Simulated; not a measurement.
Method: DFT PBE, scalar-relativistic, plane waves, PAW, and for the lanthanide a 4f-in-core norm-conserving potential. Settings: cutoff 660 eV, Γ-centred meshes spaced at most about 0.3 Å⁻¹, and about 0.25 Å⁻¹ or finer for metals (2π included), Gaussian smearing. No spin polarisation.

All energies are static (0 K, no zero-point motion).

Compare these two cells of Pr₃F, each relaxed at this level.

1.

```
Pr F
1.0
     6.22169    0.00000    0.00000
     0.00000    6.22169    0.00000
     0.00000    0.00000    6.22169
Pr F
6 2
Direct
  0.25000 0.00000 0.50000
  0.50000 0.75000 0.00000
  0.75000 0.00000 0.50000
  0.50000 0.25000 0.00000
  0.00000 0.50000 0.75000
  0.00000 0.50000 0.25000
  0.00000 0.00000 0.00000
  0.50000 0.50000 0.50000
```

2.

```
Pr F
1.0
     6.05040    0.00000    0.00000
     0.00000    6.05040    0.00000
     0.00000    0.00000    3.40030
Pr F
3 1
Cartesian
  0.0000 3.0252 1.7002
  3.0252 0.0000 1.7002
  0.0000 0.0000 1.7002
  3.0252 3.0252 0.0000
```

Problem. Which is lower in energy, and by how much?

Solution. Cell 1 is lower, by 135 meV/atom. Cell 1 has space group Pm-3n (No. 223), 30.1 Å³/atom and no gap on its mesh; cell 2 has space group P4/mmm (No. 123), 31.1 Å³/atom and no gap. Counting Pr atoms around F (those within 1.25 times the shortest such distance or 1.15 times the sum of covalent radii, 1.27 where that leaves under three; the shortest distance is added where it exceeds 1.18 times the sum of covalent radii), cell 1 has F 12 from 3.5 Å and cell 2 has F 8 from 3.5 Å. The denser one is the lower, and pressure would at first widen the difference. In cell 1, around Pr lie 2 Pr at 3.11 Å, 4 F at 3.48 Å and 8 Pr at 3.81 Å; F is surrounded by 12 Pr at 3.48 Å. In cell 2, Pr on a site of symmetry mmm has 2 Pr at 3.03 Å, 2 Pr at 3.40 Å, 4 F at 3.47 Å and 4 Pr at 4.28 Å; Pr on a site of symmetry 4/mmm is surrounded by 4 Pr at 3.03 Å and 2 Pr at 3.40 Å; F is surrounded by 2 F at 3.40 Å and 8 Pr at 3.47 Å. Both come from invented guesses. The lowest form computed isn't among them: it has space group P6_3/mmc (No. 194), 30.7 Å³/atom and lies 0.34 eV/atom below the best shown.

Cells relaxed within their symmetry can be saddle points. Some candidate types were left out of the draw beforehand, so a known form may be missing.

The lanthanide is trivalent by construction, without f bands, f moments or other valences.
